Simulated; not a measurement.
**Mg, bcc: geometry optimisation**

The calculation used DFT, PBEsol, plane waves (420 eV) with PAW, scalar-relativistic. The PAW files were generated under PBE, with cores re-solved for the functional.

k-point mesh 12×12×12, Fermi-Dirac smearing 0.1 eV, no spin polarisation. Cell and atoms relax.

Starting structure:

```
CELL_PARAMETERS angstrom
-1.79765 1.79765 1.79765
1.79765 -1.79765 1.79765
1.79765 1.79765 -1.79765
ATOMIC_POSITIONS crystal
Mg 0.00000 0.00000 0.00000
```

Q: The pressure at the start is -1.1 GPa. By how much does the volume change?

A: From 23.24 to 22.48 Å³ per atom, -3.3 %. The final cell has a = 3.556 Å.

Q: How much energy does the relaxation gain?

A: 2.7 meV per atom.

Path of the relaxation (the plane waves are chosen anew near the end, which can shift the energy a little):

```tsv
step	E − E(final) (meV/atom)	V (Å³/atom)	P (GPa)	max force (eV/Å)
0	2.68	23.237	-1.12	0.000
1	0.23	22.705	-0.34	0.000
2	-0.01	22.476	0.02	0.000
3	0.00	22.476	0.02	0.000
```

Time and hardware: the PBEsol relaxation behind this needed 1 s of wall time on 2 threads of Intel Xeon 6975P-C (Granite Rapids). The host was shared with other jobs. The program was a development build.
